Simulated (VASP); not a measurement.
# NaH: GW0, energies updated in G, by functional

NaH, Fm-3m (no. 225), 2 atoms in the cell.

| Functional | Quasiparticle gap on the mesh (eV) | Gap of the starting point on the mesh (eV) | Quasiparticle gap at the zone centre (eV) | Starting gap at the zone centre (eV) | Correction of the gap between the band edges on the mesh (eV) | Time (s) |
|---|---|---|---|---|---|---|
| LDA | 6.31 | 3.36 | 16.43 | 13.84 | 2.95 | 85 |
| PBE | 6.51 | 3.71 | 16.77 | 13.71 | 2.80 | 85 |
| PBEsol | 6.43 | 3.55 | 16.61 | 13.82 | 2.88 | 89 |
| r2SCAN | 6.82 | 4.13 | 17.28 | 14.59 | 2.69 | 98 |
| HSE06 | 7.03 | 4.79 | 17.63 | 15.61 | 2.25 | 194 |
| PBE0 | 7.33 | 5.52 | 18.05 | 16.41 | 1.81 | 160 |
| HSE03 | 6.95 | 4.55 | 17.49 | 15.23 | 2.41 | 176 |
| HF | 8.99 | 11.68 | 20.42 | 24.29 | -2.69 | 166 |

Limits: the gaps are those between levels on the mesh, so a band edge that lies off it isn't seen.

## Input of the first row

INCAR.step1:
```
ALGO = Normal ; EDIFF = 1E-8
ENCUT = 450 ; GGA = CA
ISMEAR = 0 ; KPAR = 4
LASPH = True ; LCHARG = False
LREAL = False ; LWAVE = True
NELM = 150 ; PREC = Accurate
SIGMA = 0.05
```

INCAR.step2, as INCAR.step1 but for:
```
- ALGO = Normal
- NELM = 150
+ ALGO = Exact
+ ISTART = 1
+ LOPTICS = True
+ NBANDS = 188
+ NELM = 1
```

INCAR.step3:
```
ALGO = EVGW0 ; ENCUT = 450
ENCUTGW = 200 ; GGA = CA
ISMEAR = 0 ; ISTART = 1
KPAR = 4 ; LASPH = True
LCHARG = False ; LREAL = False
LWAVE = False ; NBANDS = 188
NBANDSGW = 13 ; NELMGW = 4
NOMEGA = 96 ; OMEGAMAX = 20
PREC = Accurate ; PRECFOCK = Fast
SIGMA = 0.05
```

KPOINTS:
```
k-points
0
Gamma
  4 4 4
```

POSCAR:
```
NaH
1.0
    0.0000000000      2.4400000000      2.4400000000
    2.4400000000      0.0000000000      2.4400000000
    2.4400000000      2.4400000000      0.0000000000
Na H
1 1
Direct
    0.0000000000      0.0000000000      0.0000000000
    0.5000000000      0.5000000000      0.5000000000
```

Commands (each step's output is kept before the next begins):
```
cat potpaw_LDA.64/Na_sv_GW/POTCAR potpaw_LDA.64/H_GW/POTCAR > POTCAR
cp INCAR.step1 INCAR
mpirun -np 4 vasp_std > vasp.out
cp INCAR.step2 INCAR
mpirun -np 4 vasp_std > vasp.out
cp INCAR.step3 INCAR
mpirun -np 4 vasp_std > vasp.out
```

Changes of row 4 against the first:
```
(all steps)
- GGA = CA
+ METAGGA = R2SCAN
+ LMIXTAU = True
- cat potpaw_LDA.64/Na_sv_GW/POTCAR potpaw_LDA.64/H_GW/POTCAR > POTCAR
+ cat potpaw_PBE.64/Na_sv_GW/POTCAR potpaw_PBE.64/H_GW/POTCAR > POTCAR
```

VASP 6.6.1 took 85 s on 4 cores (Intel Xeon Platinum 8375C @ 2.90GHz (Ice Lake)), a shared host.
